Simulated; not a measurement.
## Z2 indices of PbF₄, calculated with an electronic-structure code

Space group I4/mmm (No. 139), 5 atoms in the cell of the first input below: a = 4.942 Å, b = 4.942 Å, c = 4.942 Å, α = 128.22°, β = 128.22°, γ = 76.27°.

The volume is a measured one, the structure type a prototype's, with its volume kept and shape and atoms relaxed (pressure 3.5 GPa with this functional, without spin–orbit coupling). Functional: PBE.

Input:

```yaml
crystal:
  lattice:
    - [-2.1580710928, 2.1580710928, 3.887389335]
    - [2.1580710928, -2.1580710928, 3.887389335]
    - [2.1580710928, 2.1580710928, -3.887389335]
  atoms:
    - { symbol: Pb, position: [0.0, 0.0, 0.0] }
    - { symbol: F, position: [0.5, 0.0, 0.5] }
    - { symbol: F, position: [0.0, 0.5, 0.5] }
    - { symbol: F, position: [0.2559684514, 0.2559684514, 0.0] }
    - { symbol: F, position: [0.7440315486, 0.7440315486, 0.0] }
basis:
  ecutwfc: 420
  ecutrho_ratio: 4
kpoints:
  mp_grid: { grid: [6, 6, 6] }
hamiltonian:
  xc: pbe
scf:
  occupations: { method: gaussian, width: 0.05 }
output:
  forces: true
  stress: true
  eigenvalues: true
  populations: true
  topological_invariants: true
magnetization:
  noncollinear: true
  spin_orbit: true
```

```bash
dft run input.yaml --threads 8 --pin off --max-ram 15360MiB --backend cpu --events-out ev --progress --plain --runs-dir out
```

Time: 88 s on 8 threads of Arm Neoverse V2, with other jobs on the host, peak memory 1 GiB.

Without spin–orbit coupling the gap on a 10×10×10 mesh is 1.97 eV. With it, in a separate run (self-consistent on 8×8×8, bands on 12×12×12), a gap of 2.00 eV parts the filled from the empty bands (a gap on a mesh is an upper bound, as the edges may lie between its points, so gaps on unlike meshes don't measure the coupling's effect alone). The indices are those of the lowest 42 bands, and their direct separation from the next band is open.

Odd-parity bands among them at the eight time-reversal-invariant momenta (inversion centre at 0.000 0.000 0.000):

```tsv
k	odd bands
0.0 0.0 0.0	20
0.0 0.0 0.5	12
0.0 0.5 0.0	16
0.0 0.5 0.5	16
0.5 0.0 0.0	16
0.5 0.0 0.5	16
0.5 0.5 0.0	12
0.5 0.5 0.5	20
```

Problem. What are the Z2 indices by the rule of Fu and Kane?

Solution. Each Kramers pair counts once, so δ = (−1)^(odd bands / 2): +, +, +, +, +, +, +, +. The product of all eight gives ν0, the products over the planes k_i = 1/2 the weak indices: (0;000). The Wilson-loop planes give (0;000).

Problem. The cell is scaled in volume by 0.96 and 1.05 with the atoms carried along. Do the indices change?

Solution. No.

| volume ratio | pressure with spin–orbit coupling (GPa) | smallest direct separation sampled (eV) | at k | separation | Z2 |
| --- | --- | --- | --- | --- | --- |
| 0.96 | 8.1 | 2.428 | 0.00 0.00 0.00 | open | (0;000) |
| 1.00 | 3.2 | 2.132 | 0.00 0.00 0.00 | open | (0;000) |
| 1.05 | -1.4 | 1.803 | 0.00 0.00 0.00 | open | (0;000) |

Caveats: Kohn–Sham gaps are too small; Z2 indices don't see topology that rests on crystal symmetry, and an even number of inversions cancels; atoms feel forces of up to 0.51 eV/Å at volume ratio 0.96; atoms feel forces of up to 0.64 eV/Å at volume ratio 1.05; the cell shown stands at 3.2 GPa, so it isn't this functional's equilibrium.

PbF₄ is a topologically trivial insulator by its Z2 indices at all three volumes. The parity counts are those expected from filled F 2s, F 2p and Pb 5d shells with Pb 6s left empty, the ionic picture of Pb(IV). Their variation between momenta follows from Bloch phases on the bridging fluorines and needs no band inversion.

The smallest sampled direct separation stays at the zone centre and falls from 2.428 to 1.803 eV as the cell expands. The lowest empty state there is probably Pb 6s with antibonding F admixture; longer Pb–F contacts weaken that antibonding interaction and lower it towards the F 2p bands. Spin–orbit coupling has little direct hold on such an s-like state, which would help explain why a heavy cation alone doesn't bring about an inversion. Expansion thus moves the bands towards a possible inversion, but none occurs in the range computed. The direct separations don't establish how the indirect gap responds to volume.
